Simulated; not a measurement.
ZnO₄: relaxation step by step

A trial structure of ZnO₄ was built thus: random cell by space group and Wyckoff sites (P-6m2, No. 187). Lengths were set from tabulated atomic sizes, so they are only a guess.

```
CELL_PARAMETERS angstrom
4.29603 0.00000 0.00000
-2.14802 3.72047 0.00000
0.00000 0.00000 3.87173
ATOMIC_POSITIONS crystal
Zn 0.33333 0.66667 0.00000
O 0.66667 0.33333 0.50000
O 0.82996 0.17004 0.00000
O 0.82996 0.65992 0.00000
O 0.34008 0.17004 0.00000
```

The calculation used DFT PBE, scalar-relativistic, plane waves, PAW. Cutoff 420 eV, Gaussian smearing, Γ-centred meshes. Cell and atoms relax first on a coarse mesh and then on a finer one. In between, the cell is made exact in the group found at 0.06 Å. In metals the finer mesh still leaves noise of several meV/atom or more. The steps can't lower the symmetry of their start. Collinear spin is switched on along the way, since trial moments persisted in a coarse test.

Steps on the 6×6×4 mesh (5 atoms, 9 steps). The free energy counts from the last step; the plane-wave basis is renewed at times, which shifts energy and pressure.

| step | ΔF (meV/atom) | V (Å³/atom) | P (GPa) | largest force component (eV/Å) |
| --- | --- | --- | --- | --- |
| 1 | 43.4 | 12.38 | -1.04 | 0.725 |
| 2 | 17.5 | 12.61 | -1.00 | 0.392 |
| 3 | 10.4 | 12.67 | 0.96 | 0.043 |
| 4 | 8.1 | 12.70 | -0.23 | 0.036 |
| 5 | 1.8 | 12.70 | 0.45 | 0.039 |
| 6 | 1.5 | 12.90 | 0.00 | 0.004 |
| 7 | 0.2 | 12.90 | 0.06 | 0.004 |
| 8 | 0.4 | 12.96 | 0.04 | 0.007 |
| 9 | 0.0 | 12.96 | 0.05 | 0.007 |

The relaxed structure, after a last relaxation on the converged mesh:

Space group P-6m2 (No. 187). a = 4.201 Å, b = 4.201 Å, c = 4.266 Å, α = 90.00°, β = 90.00°, γ = 120.00°
```json
{"atom": "Zn", "site": "1a", "symmetry": "-6m2", "x": "0.0000", "y": "0.0000", "z": "0.0000"}
{"atom": "O", "site": "1d", "symmetry": "-6m2", "x": "0.3333", "y": "0.6667", "z": "0.5000"}
{"atom": "O", "site": "3j", "symmetry": "mm2", "x": "0.5019", "y": "0.4981", "z": "0.0000"}
```

The symmetry stays P-6m2 (No. 187). The volume per atom grows by 5.3 %, from 12.4 to 13.0 Å³. The shortest distance goes from 2.10 Å (O–O) to 2.08 Å (O–O). The ratio c/a of the conventional cell changes by a factor of 1.13. Zn has 6 O at 2.10 Å; around O on a site of symmetry -6m2 lie 6 O at 2.46 Å (long against covalent radii, as for large ions); around O on a site of symmetry mm2 lie 4 O at 2.08–2.12 Å, 2 Zn at 2.10 Å and 2 O at 2.46 Å.

```json
{
 "Volume per atom": "13.0 Å³",
 "Density": "3.3 g/cm³",
 "Formation energy": "+1.06 eV/atom",
 "Gap on the 12×12×10 mesh of the 5-atom cell": "0 eV (a metal)",
 "Net moment per atom": "0.67 μB",
 "Moment by site": "O 1.7, 0.5 (×3) μB"
}
```

The zero of energy is the elements' standard structures at the same level (O₂ as a molecule); no fitted shifts are applied.

The last run used collinear spin and Gaussian smearing of 0.10 eV. No dispersion correction is applied, so the spacing and binding between layers, chains or molecules are poorly described. The magnetic state reached may not be the lowest. Symmetry constrained the relaxation, so the result can be a saddle point. In all, the 3 runs took 14 min on 1 thread of AMD EPYC (Zen 3) (shared host). Another cell of ZnO4 relaxed alike, in I4/mmm, lies 278 meV/atom lower, so this cell isn't the stable form at this level. Site moments count only spheres around the atoms; the net moment includes the space between them.
